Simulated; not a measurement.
Computed with an electronic-structure code, DFT PBE, scalar-relativistic, plane waves, PAW. Settings: cutoff 420 eV, Γ-centred meshes spaced at most about 0.3 Å⁻¹ (2π included), Gaussian smearing. No spin polarisation.

The zero of energy is the elements' standard structures at the same level; no fitted shifts are applied.

Temperature and zero-point effects are left out. Only the structures computed here compete, so a lower one can exist. These runs have no spin–orbit coupling, which can matter for Te. Kohn–Sham gaps at this level usually fall short of measured ones. The missing spin–orbit coupling can work the other way here. The reference form of Te is held partly by dispersion forces, which this level lacks.

A search for Be₃CdTe₄ gave 6 distinct relaxed structures. Coordination counts Te atoms around Be and Cd (those within 1.25 times the shortest such distance or 1.15 times the sum of covalent radii). Cells relaxed within their symmetry can be saddle points.

Question: What is the best candidate for Be₃CdTe₄?

Answer: The one with Be and Cd ordered on wurtzite sites, space group Pmn2_1 (No. 31), reached from: a cell proposed by chemical analogy. It has a = 8.322 Å, b = 7.179 Å, c = 6.846 Å, 25.6 Å³/atom, a gap of 1.80 eV on the mesh. Be on a site of symmetry 1 is surrounded by 4 Te at 2.45–2.51 Å; Be on a site of symmetry m has 4 Te at 2.44–2.48 Å; Cd has 4 Te at 2.81–2.82 Å; Te on a site of symmetry m is surrounded by 3 Be at 2.48–2.51 Å and 1 Cd at 2.81 Å; 2 more sites not described. Its energy over the elements is −0.352 eV/atom. It lies below the elements, which doesn't yet make it stable against other compounds or structures. An observed structure of this formula, if there is one, may be missing.

```cif
data_structure
_symmetry_space_group_name_H-M 'Pmn2_1'
_symmetry_Int_Tables_number 31
_cell_length_a 8.3216
_cell_length_b 7.1795
_cell_length_c 6.8458
_cell_angle_alpha 90.000
_cell_angle_beta 90.000
_cell_angle_gamma 90.000
_cell_volume 409.00
loop_
_atom_site_label
_atom_site_type_symbol
_atom_site_symmetry_multiplicity
_atom_site_Wyckoff_symbol
_atom_site_fract_x
_atom_site_fract_y
_atom_site_fract_z
_atom_site_occupancy
Be1 Be 4 b 0.75108 0.66261 0.49928 1
Be2 Be 2 a 0.50000 0.82032 0.99965 1
Cd1 Cd 2 a 0.00000 0.83715 0.00515 1
Te1 Te 2 a 0.00000 0.84340 0.41587 1
Te2 Te 2 a 0.50000 0.79440 0.36048 1
Te3 Te 4 b 0.72719 0.65148 0.86014 1
```

Question: How much higher is the R3m structure with 25.7 Å³/atom and coordination Be 4, Cd 4 (reached from: a cell proposed by chemical analogy)?

Answer: 38 meV/atom. Its gap on the mesh is 1.31 eV.

Question: How much higher is the Pm structure with 25.8 Å³/atom and coordination Be 4, Cd 4 (reached from: Al3GaN4 type (Pm))?

Answer: 31 meV/atom. Its gap on the mesh is 1.57 eV.
